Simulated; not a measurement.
Method: DFT PBE, scalar-relativistic, plane waves, PAW. Cutoff 420 eV, Γ-centred meshes of about 0.25 Å⁻¹ or finer for metals and 0.3 Å⁻¹ for insulators (2π included), Gaussian smearing. No spin polarisation.

Structures of HfNb₃O₃, relaxed with PBE:

A. Space group P-6m2 (No. 187), hexagonal, a = 6.160 Å, c = 2.870 Å. Around Hf lie 3 O at 2.08 Å, 2 Hf at 2.87 Å and 12 Nb at 3.40 Å; Nb has 4 O at 2.25 Å, 4 Nb at 2.86–2.87 Å, 2 Nb at 3.30 Å and 4 Hf at 3.40 Å; O has 1 Hf at 2.08 Å and 4 Nb at 2.25 Å.

B. Space group Pm-3m (No. 221), cubic, a = 4.432 Å. Hf has 6 O at 2.22 Å and 12 Nb at 3.13 Å; Nb is surrounded by 4 O at 2.22 Å, 4 Hf at 3.13 Å and 8 Nb at 3.13 Å; around O lie 2 Hf at 2.22 Å and 4 Nb at 2.22 Å.

C. Space group Cm (No. 8), monoclinic, a = 6.795 Å, b = 6.787 Å, c = 5.617 Å, β = 126.7°. Hf is surrounded by 3 O at 2.08–2.15 Å, 7 Nb at 2.89–3.21 Å and 2 Nb at 3.51 Å; Nb on a site of symmetry m has 3 O at 2.14–2.18 Å, 2 Nb at 2.85 Å, 1 Hf at 2.89 Å, 2 Nb at 3.28 Å, 2 Hf at 3.51 Å and 4 Nb at 3.52–3.60 Å; Nb on a site of symmetry 1 is surrounded by 3 O at 2.06–2.09 Å, 2 Nb at 2.85–2.87 Å and 3 Hf at 3.04–3.21 Å; O on a site of symmetry 1 is surrounded by 3 Nb at 2.06–2.14 Å and 1 Hf at 2.08 Å; 1 more site not described.

With PBE the energies per atom relative to A are: B −10 meV, C −19 meV.

**Question.** What do the differences become with r2SCAN (500 eV) at these PBE geometries?

**Answer.** Two of them come within 10 meV/atom on cells that aren't relaxed at this level, so their order isn't resolved.

```json
{"cell": "A", "group": "P-6m2", "coarse PBE screen (meV/atom, to 10)": "0", "PBE, fine mesh (meV/atom)": "0", "r2SCAN at the PBE cell (meV/atom)": "0", "r2SCAN pressure (GPa)": "-2.8", "gap PBE (eV)": "0.00", "gap r2SCAN (eV)": "0.00"}
{"cell": "B", "group": "Pm-3m", "coarse PBE screen (meV/atom, to 10)": "-10", "PBE, fine mesh (meV/atom)": "-10", "r2SCAN at the PBE cell (meV/atom)": "10", "r2SCAN pressure (GPa)": "-3.3", "gap PBE (eV)": "0.00", "gap r2SCAN (eV)": "0.00"}
{"cell": "C", "group": "Cm", "coarse PBE screen (meV/atom, to 10)": "-20", "PBE, fine mesh (meV/atom)": "-19", "r2SCAN at the PBE cell (meV/atom)": "9", "r2SCAN pressure (GPa)": "-2.6", "gap PBE (eV)": "0.00", "gap r2SCAN (eV)": "0.00"}
```

Energies count from A, gaps are read on the mesh, and pressure is positive in compression.

The k mesh leaves some 4 meV/atom of noise in the energy of each metallic cell. These runs have no spin–orbit coupling, which can matter for Hf. In P-6m2, Pm-3m, Cm an odd number of electrons in the primitive cell allows no gap without spin; a larger cell or a magnetic state could open one. A magnetic state wasn't ruled out in cells without spin, among them P-6m2, Cm. With atoms moved at random, C came back. A and B had no clear such test and can be saddle points.

Wall time of the runs, where recorded: r2SCAN single point (3 runs, 7 atoms), 18 s to 2.1 min each on one thread; PBE cell relaxation (3 runs, 7 atoms), 19 s to 8.2 min each on one thread; PBE phonon run, 16 min on 3 threads. They ran on Intel Xeon at 2.7 GHz. Launch command of the longest: `dft run input.yaml --threads 3 --pin off --max-ram 7680MiB --backend cpu --events-out ev --progress --plain --runs-dir out`. Each time covers all that its run computed. The hosts were shared, and the program was a development build.
